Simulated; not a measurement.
This input for TiSb in the NiAs-type structure was spoiled on purpose:

```yaml
crystal:
  lattice:
    - [3.979302954793, 0.0, 0.0]
    - [-1.989651477397, 3.446177448206, 0.0]
    - [0.0, 0.0, 6.2098031572]
  atoms:
    - { symbol: Ti, position: [0.0, 0.0, 0.0] }
    - { symbol: Ti, position: [0.0, 0.0, 0.5] }
    - { symbol: Sb, position: [0.3333333333333, 0.6666666666667, 0.25] }
    - { symbol: Sb, position: [0.6666666666667, 0.3333333333333, 0.75] }
basis:
  ecutwfc: 420
  ecutrho_ratio: 4
kpoints:
  mp_grid: { grid: [0, 10, 6] }
hamiltonian:
  xc: pbesol
scf:
  occupations: { method: gaussian, width: 0.05 }
  max_iter: 75
output:
  forces: true
  stress: true
```

Launched as:
```sh
dft run input.yaml --threads 4 --pin off --max-ram 4096MiB --backend cpu --events-out ev --progress --plain --runs-dir out
```

Problem. What is wrong with it?

Solution. A k-mesh with a zero. Against the sound input: kpoints.mp_grid.grid: [10, 10, 6] → [0, 10, 6] (the cap on iterations is only a precaution).

What the program printed:

```
Error: invalid value for `kpoints.mp_grid.grid`: each dimension must be in 1..=255
```

The input was refused before any iteration.  The run before the change (PBEsol, 420 eV, 10×10×6 mesh) gave:

| run | P (GPa) | gap on the mesh (eV) | cell moment (μB) | largest force component (eV/Å) |
| --- | --- | --- | --- | --- |
| sound | 0.0 | metal | – | 0.000 |

The start was a prototype's sites filled with these elements; the Crystallography Open Database holds the compound in this structure.
